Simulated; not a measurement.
Theory: DFT PBE, scalar-relativistic, plane waves, PAW. All cells share a 420 eV cutoff and Γ-centred k meshes spaced at most about 0.3 Å⁻¹ (about 0.25 or finer for metals, 2π included). No spin polarisation.

Temperature and zero-point effects are left out.

Question: Order these relaxed structures of In₂GeO₃ by energy, lowest first, with the energy over the lowest of them.
A. Space group P4/mmm (No. 123), tetragonal, a = 5.396 Å, c = 3.897 Å. Around In lie 2 Ge at 2.70 Å and 4 O at 2.79 Å; Ge is surrounded by 2 O at 1.95 Å and 4 In at 2.70 Å; around O on a site of symmetry 4mm lie 1 O at 1.42 Å, 1 O at 2.48 Å and 4 In at 2.79 Å; O on a site of symmetry 4/mmm has 2 Ge at 1.95 Å.
B. Space group P-3m1 (No. 164), trigonal, a = 3.484 Å, c = 8.287 Å. In is surrounded by 6 O at 2.38–2.47 Å; Ge has 6 O at 2.48 Å; around O on a site of symmetry 3m lie 3 In at 2.38 Å and 3 Ge at 2.48 Å; O on a site of symmetry -3m has 6 In at 2.47 Å.

Answer: B (0 meV/atom), A (604 meV/atom). A holds O–O pairs (shortest 1.42 Å, as in peroxide); in B the shortest O–O distance is 3.37 Å. Both come from invented guesses. The lowest form computed isn't among them: it has space group P-3m1 (No. 164), 16.5 Å³/atom and lies 178 meV/atom below the best shown.

Cells relaxed within their symmetry can be saddle points. Some structure types and database cells were kept out of the candidates from the start, so a known form may be missing.
